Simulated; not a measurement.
**Guessed and relaxed cells of BF₃**

The cell of BF₃ is invented: random cell by space group and Wyckoff sites (P3, No. 143). Lengths were set from tabulated atomic sizes, so they are only a guess.

start:

Space group P3 (No. 143). a = 4.420 Å, b = 4.420 Å, c = 5.443 Å, α = 90.00°, β = 90.00°, γ = 120.00°
| atom | site | symmetry | x | y | z |
| --- | --- | --- | --- | --- | --- |
| B | 1b | 3.. | 0.3333 | 0.6667 | 0.1082 |
| B | 1a | 3.. | 0.0000 | 0.0000 | 0.0526 |
| F | 3d | 1 | 0.8524 | 0.6380 | 0.3895 |
| F | 3d | 1 | 0.1216 | 0.9037 | 0.5910 |

The calculation used DFT PBE, scalar-relativistic, plane waves, PAW. Cutoff 420 eV, Gaussian smearing, Γ-centred meshes. Cell and atoms relax first on a coarse mesh, the cell is then made exact in the group found at 0.06 to 0.08 Å, and last on a converged mesh; the steps can't lower the symmetry of their start. No spin polarisation.

end:

Space group P6_3/m (No. 176). a = 5.340 Å, b = 5.340 Å, c = 5.802 Å, α = 90.00°, β = 90.00°, γ = 120.00°
| atom | site | symmetry | x | y | z |
| --- | --- | --- | --- | --- | --- |
| B | 2d | -6.. | 0.6667 | 0.3333 | 0.2500 |
| F | 6h | m.. | 0.3624 | 0.4345 | 0.7500 |

The symmetry goes from P3 (No. 143) to P6_3/m (No. 176). The volume per atom grows by 55.6 %, from 11.5 to 17.9 Å³. The shortest distance goes from 1.45 Å (F–F) to 1.32 Å (B–F). The end is written in a standard setting, so origin, axes and order of atoms can differ from the start's.

For BF₃, the volume per atom is 17.9 Å³. The density is 1.6 g/cm³ and the energy over the elements is −2.808 eV/atom. The gap on the 6×6×4 mesh of the 8-atom cell is 7.90 eV.

The zero of energy is the elements' standard structures at the same level (F₂ as a molecule); no fitted shifts are applied. It lies below the elements, which doesn't yet make it stable against other compounds or structures.

The last run used Gaussian smearing of 0.02 eV. Weakly bound directions are ill-defined at this level, which has no dispersion term. Kohn–Sham gaps at this level usually fall short of measured ones. A later test with randomly moved atoms ended 7 meV/atom lower on a coarse mesh, in C2 at a loose tolerance, which is no clear verdict on its stability.

Run times: 4 of the runs behind this (inputs of 8 atoms; 1 unconverged or failed) lasted 11 s to 2.1 min of wall time each, on one thread of Arm Neoverse V1. Launch command: `dft run input.yaml --threads 1 --pin off --max-ram 2560MiB --backend cpu --events-out ev --progress --plain --runs-dir out`. The hosts were shared, so the times are rough. The program was a development build.
